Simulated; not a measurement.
## HfAs (zincblende structure)

Method: PBE, scalar-relativistic; no spin polarisation; PAW, 420 eV, Γ-centred 6×6×6 mesh, 0.05 eV Gaussian smearing. The datasets are the program's generated set soft_2.

```xyz
8
Lattice="0.0000 6.0089 6.0089 6.0089 0.0000 6.0089 3.0045 3.0045 0.0000" Properties=species:S:1:pos:R:3 pbc="T T T"
Hf    0.0000    0.0000    0.0000
As    1.5022    1.5022    1.5022
Hf    3.0045    0.0000    3.0045
As    4.5067    1.5022    4.5067
Hf    0.0000    3.0045    3.0045
As    1.5022    4.5067    4.5067
Hf    3.0045    3.0045    6.0089
As    4.5067    4.5067    7.5111
```

This is a trial structure made by placing the elements on a prototype's sites, so it needn't be the stable form.

The cell above (space group F-43m at a tolerance of 0.05 Å) comes from a relaxation within its symmetry on a finer mesh. All atoms were then moved at random (spread 0.05 Å) and the cell was relaxed without symmetry.

Problem. Does the structure survive?

Solution. Nothing lower is found: the energy ends within 0.1 meV/atom of the undisturbed cell, though at a tolerance of 0.05 Å the end reads as Pm, so the landscape is flat or the relaxation stopped short. The test covers only distortions that fit this cell.

Scalar-relativistic only: spin–orbit splittings of the heavy atoms' levels are missing. The k-mesh is coarse, so small energy differences aren't converged.

Wall-clock times with 8 atoms in the input, where recorded: PBE single point, 44 s; PBE cell relaxation, 16 min. They ran on 2 threads of Arm Neoverse V2. Launch command: `dft run input.yaml --threads 2 --pin off --max-ram 2662MiB --backend cpu --events-out ev --progress --plain --runs-dir out`. This isn't a like-for-like benchmark. The hosts were shared with other jobs. The program was a development build.
